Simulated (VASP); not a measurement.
VASP 6.6.1 run: GeSe

INCAR

```
EDIFFG = -0.05
ENCUT = 600
PREC = Accurate
IBRION = 2
LASPH = .TRUE.
GGA = PS
LREAL = .FALSE.
NBANDS = 17
LCHARG = .FALSE.
NELM = 81
LWAVE = .FALSE.
SIGMA = 0.02
ISIF = 3
EDIFF = 1E-7
NSW = 40
ISMEAR = -1
```

KPOINTS

```
KPOINTS created by Atomic Simulation Environment
0
Gamma
9 9 9
0 0 0
```

POSCAR

```
Ge Se
 1.0000000000000000
     0.0000000000000000    3.1724365281638627    3.1724365281638627
     3.1724365281638627   -0.0000000000000000    3.1724365281638627
     3.1724365281638627    3.1724365281638627   -0.0000000000000000
 Ge  Se
   1   1
Cartesian
 -0.0000000000000000 -0.0000000000000000 -0.0000000000000000
  1.5862182640819313  1.5862182640819313  1.5862182640819313
```

The recommended PBE PAW datasets give the neutral cell 20 valence electrons.

Command

```
mpirun -np 1 vasp_std
```

Question: Predict the outcome of this run.

Answer: It converged. Results: relaxed cell vector lengths 4.407, 4.407, 4.407 Å; relaxed cell volume 60.52 Å³.

OSZICAR

```
N       E                     dE             d eps       ncg     rms          rms(c)
DAV:   1     0.128612425953E+03    0.12861E+03   -0.10825E+04  1307   0.227E+03
DAV:   2     0.916444253212E+01   -0.11945E+03   -0.11478E+03  1334   0.478E+02
DAV:   3    -0.816794046702E+01   -0.17332E+02   -0.17151E+02  1406   0.113E+02
DAV:   4    -0.875844416719E+01   -0.59050E+00   -0.59002E+00  1458   0.213E+01
DAV:   5    -0.876851306651E+01   -0.10069E-01   -0.10068E-01  1413   0.328E+00    0.319E+00
DAV:   6    -0.858752236759E+01    0.18099E+00   -0.54776E-01  1795   0.394E+00    0.197E+00
DAV:   7    -0.858489570147E+01    0.26267E-02   -0.50631E-02  1255   0.111E+00    0.101E+00
DAV:   8    -0.858438855227E+01    0.50715E-03   -0.72526E-03  1518   0.875E-01    0.844E-02
DAV:   9    -0.858431336570E+01    0.75187E-04   -0.18871E-03  1642   0.390E-01    0.558E-02
DAV:  10    -0.858447682593E+01   -0.16346E-03   -0.26619E-04  1239   0.109E-01    0.116E-02
...
DAV:   2    -0.872609945403E+01    0.39809E+00   -0.58692E-01  1516   0.125E+01    0.203E+00
DAV:   3    -0.861471657624E+01    0.11138E+00   -0.18368E-01  1504   0.632E+00    0.526E-01
DAV:   4    -0.860466185923E+01    0.10055E-01   -0.11672E-02  1489   0.126E+00    0.165E-01
DAV:   5    -0.860436852633E+01    0.29333E-03   -0.74263E-04  1449   0.329E-01    0.687E-02
DAV:   6    -0.860439562868E+01   -0.27102E-04   -0.61133E-05  1500   0.109E-01    0.209E-02
DAV:   7    -0.860438566197E+01    0.99667E-05   -0.16901E-05  1480   0.652E-02    0.418E-03
DAV:   8    -0.860438583493E+01   -0.17296E-06   -0.34844E-07  1347   0.527E-03    0.319E-03
DAV:   9    -0.860438597835E+01   -0.14342E-06   -0.46880E-07  1220   0.319E-03    0.622E-04
DAV:  10    -0.860438599500E+01   -0.16646E-07   -0.20722E-08   785   0.130E-03
   2 F= -.86043860E+01 E0= -.86038033E+01  d E =-.198866E-01
```

| ionic step | ΔE (meV/atom) | volume (Å³) | largest force (eV/Å) | pressure (GPa) | electronic steps |
| --- | --- | --- | --- | --- | --- |
| 1 | 0.0 | 63.86 | 0.000 | -1.85 | 14 |
| 2 | -9.9 | 60.52 | 0.000 | -0.01 | 10 |

On sound settings the PBEsol relaxation ends at 60.62 Å³.

Time and hardware: the VASP run behind this (2 atoms in its input) took 54 s on one MPI rank of Intel Xeon Platinum 8488C. The host was shared, so the time is rough.
